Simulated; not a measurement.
CuPb: convergence with xc grid

CuPb:

```
CELL_PARAMETERS angstrom
0.00000 2.61291 2.61291
2.61291 0.00000 2.61291
2.61291 2.61291 0.00000
ATOMIC_POSITIONS crystal
Cu 0.99929 0.00282 0.00424
Pb 0.48436 0.50947 0.49012
```

The cell was built by a generator and needn't be a form met in nature.

The cell isn't the ideal one: atoms moved at random, drawn with an rms of 0.05 Å.

```yaml
Program: an electronic-structure code
Task: convergence study
Functional: PBEsol
Potentials_or_basis: PseudoDojo standard (PBEsol files)
Cutoff: "1252 eV (not typed: the program's choice for these potentials)"
k_mesh: 6 × 6 × 6
Occupations: methfessel-paxton, width 0.1 eV
Spin: no spin polarisation
```

These are the settings of the first run; the series varies xc grid, with any setting tied to it.

Hardware: 2 threads of Arm Neoverse V2, on a shared host.

```
xc grid  energy less the tightest run, at zero smearing (meV/atom)  SCF cycles  CPU time (s)  peak memory (GiB)
      1                                                       0.00           8            28               0.48
      2                                                       0.00           8            28               0.49
      3                                                       0.00           8            28               0.55
      4                                                       0.00           8            30               0.66
      5                                                       0.00           8            33               0.89
```

Against the tightest run, the energy stays within 1 meV/atom from 1 on. The tightest run that finished is the yardstick and may itself not be fully converged.

The run has no spin-orbit coupling, so splittings on Pb are missing.
